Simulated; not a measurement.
Method: DFT PBE, scalar-relativistic, plane waves, PAW. All cells share a 420 eV cutoff and Γ-centred k meshes spaced at most about 0.3 Å⁻¹ (about 0.25 or finer for metals, 2π included). No spin polarisation.

Temperature and zero-point effects are left out.

Problem. Which of these relaxed structures of Be2Zn3Te5 is the lowest in energy?
A.

```
CELL_PARAMETERS angstrom
-1.99020 1.99020 14.04793
1.99020 -1.99020 14.04793
1.99020 1.99020 -14.04793
ATOMIC_POSITIONS crystal
Be 0.90099 0.90099 0.00000
Be 0.09900 0.09900 0.00000
Zn 0.50000 0.50000 0.00000
Zn 0.70029 0.70029 0.00000
Zn 0.29971 0.29971 0.00000
Te 0.00000 0.00000 0.00000
Te 0.59788 0.59788 0.00000
Te 0.19352 0.19352 0.00000
Te 0.80648 0.80648 0.00000
Te 0.40212 0.40212 0.00000
```

B.

```
CELL_PARAMETERS angstrom
1.97711 1.14148 16.36862
-1.97711 1.14148 16.36862
0.00000 -2.28297 16.36862
ATOMIC_POSITIONS crystal
Be 0.19954 0.19954 0.19954
Be 0.80046 0.80046 0.80046
Zn 0.00000 0.00000 0.00000
Zn 0.59830 0.59830 0.59830
Zn 0.40170 0.40170 0.40170
Te 0.29838 0.29838 0.29838
Te 0.89374 0.89374 0.89374
Te 0.50000 0.50000 0.50000
Te 0.10626 0.10626 0.10626
Te 0.70162 0.70162 0.70162
```

Solution. B. The other, A, lies 22 meV/atom higher. Forms: B R-3m; A I4/mmm. Counting Te atoms around Be and Zn (those within 1.25 times the shortest such distance or 1.15 times the sum of covalent radii, 1.27 where that leaves under three): B has Be 6, Zn 6; A has Be 6, Zn 6. Both come from invented guesses.

The k mesh leaves some 4 meV/atom of noise in the energy of each metallic cell. These runs have no spin–orbit coupling, which can matter for Te. Cells relaxed within their symmetry can be saddle points. Some candidate types were left out of the draw beforehand, so a known form may be missing.
